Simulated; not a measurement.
The calculation used DFT PBE, scalar-relativistic, plane waves, PAW. Settings: cutoff 420 eV, Γ-centred meshes spaced at most about 0.3 Å⁻¹, and about 0.25 Å⁻¹ or finer for metals (2π included), Gaussian smearing. No spin polarisation.

These are static total energies at zero pressure.

Compare these two cells of LiBe2, each relaxed at this level.

A.

```cif
data_structure
_symmetry_space_group_name_H-M 'Fd-3m:1'
_symmetry_Int_Tables_number 227
_cell_length_a 6.2437
_cell_length_b 6.2437
_cell_length_c 6.2437
_cell_angle_alpha 90.000
_cell_angle_beta 90.000
_cell_angle_gamma 90.000
_cell_volume 243.40
loop_
_atom_site_label
_atom_site_type_symbol
_atom_site_symmetry_multiplicity
_atom_site_Wyckoff_symbol
_atom_site_fract_x
_atom_site_fract_y
_atom_site_fract_z
_atom_site_occupancy
Li1 Li 8 b 0.00000 0.00000 0.50000 1
Be1 Be 16 c 0.12500 0.12500 0.12500 1
```

B.

```cif
data_structure
_symmetry_space_group_name_H-M 'P-3m1'
_symmetry_Int_Tables_number 164
_cell_length_a 3.8439
_cell_length_b 3.8439
_cell_length_c 2.1986
_cell_angle_alpha 90.000
_cell_angle_beta 90.000
_cell_angle_gamma 120.000
_cell_volume 28.13
loop_
_atom_site_label
_atom_site_type_symbol
_atom_site_symmetry_multiplicity
_atom_site_Wyckoff_symbol
_atom_site_fract_x
_atom_site_fract_y
_atom_site_fract_z
_atom_site_occupancy
Li1 Li 1 a 0.00000 0.00000 0.00000 1
Be1 Be 2 d 0.66667 0.33333 0.70984 1
```

Question: Which is lower in energy, and by how much?

Answer: A is lower, by 38 meV/atom. A has the cubic Laves (C15) type, space group Fd-3m (No. 227), 10.1 Å³/atom and no gap on its mesh; B has Li and Be ordered on bcc sites, space group P-3m1 (No. 164), 9.4 Å³/atom and no gap. Counting all near atoms (those within 1.25 times the shortest distance at each site; a plus sign parts nearer from farther groups), A has Li 16, Be 6+6 and B has Li 8+6, Be 14. The lower one is the more open, so pressure narrows the difference. Even the lower one lies +0.10 eV/atom against the reference forms of the elements (uncorrected), so neither is stable at this level. In A, around Li lie 12 Be at 2.59 Å and 4 Li at 2.70 Å; around Be lie 6 Be at 2.21 Å and 6 Li at 2.59 Å. In B, Li has 2 Li at 2.20 Å, 6 Be at 2.31 Å and 6 Be at 2.71 Å; around Be lie 2 Be at 2.20 Å, 3 Li at 2.31 Å, 3 Be at 2.40 Å, 3 Be at 2.56 Å and 3 Li at 2.71 Å. Both come from invented guesses. Shaken at random and relaxed again, B came back.

Cells without such a test can be saddle points.
